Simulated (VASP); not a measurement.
Write the native input for VASP 6.6.1 that does the following.

| Item | Value |
| --- | --- |
| Task | single point |
| Functional | PBE |
| Potentials or basis | VASP PAW PBE potentials, release 64 (Li_sv, F) |
| Cutoff | 520 eV |
| k mesh | 4 × 4 × 3 |
| Occupations | fermi-dirac, width 0.1 eV |
| Spin | no spin polarisation |
| Dipole correction | no |
| Further INCAR settings | ALGO = Fast; EDIFF = 1e-07; NBANDS = 32 |

The structure of LiF6 (a cell with a defect) lies in POSCAR:

```
LiF6
1.0
    2.6089610000      4.5033500000     -0.0151560000
   -2.5261420000      4.4555350000     -0.0402160000
   -2.5312610000      1.4405480000      4.6426440000
Li F
1 6
Direct
    0.4538572705     -0.0007410447      0.5126511658
    0.2415218570      0.1270841720      0.7700392971
    0.6423910212      0.4607979750      0.7677098502
    0.8986432133      0.8581687334      0.7694927611
    0.7541589510      0.9004934435      0.2171980616
    0.3713556840      0.5273326102      0.2182929544
    0.1032075376      0.1275098898      0.2320544395
```

The cell was built by a generator and needn't be a form met in nature.

The input as run:

INCAR

```
SYSTEM = LiF6
PREC = Accurate
ENCUT = 520
EDIFF = 1E-7
ISMEAR = -1
SIGMA = 0.1
LREAL = .FALSE.
LASPH = .TRUE.
NELM = 100
ALGO = Fast
ISIF = 2
LWAVE = .FALSE.
LCHARG = .FALSE.
GGA = PE
NBANDS = 32
```

KPOINTS

```
regular mesh
0
G
  4 4 3
  0 0 0
```

Potentials or basis: VASP PAW PBE potentials, release 64 (Li_sv, F).

Launch:

```console
$ cat potpaw_PBE.64/Li_sv/POTCAR potpaw_PBE.64/F/POTCAR > POTCAR
$ mpirun -np 1 vasp_std > vasp.out
```

It gave:

```yaml
Largest_force: 0.242 eV/Å
Band_gap_on_the_k_mesh: none (metal or under the smearing width)
```

Caveat: the k mesh is coarse (spacing up to 0.45 Å⁻¹), so the values aren't converged; an odd number of electrons without spin polarisation forces a metal; a magnetic or distorted state may lie lower.

Run time: 2.1 min on 1 thread of AMD EPYC 9R45 (Zen 5), on a shared host, peak memory 0.22 GiB.
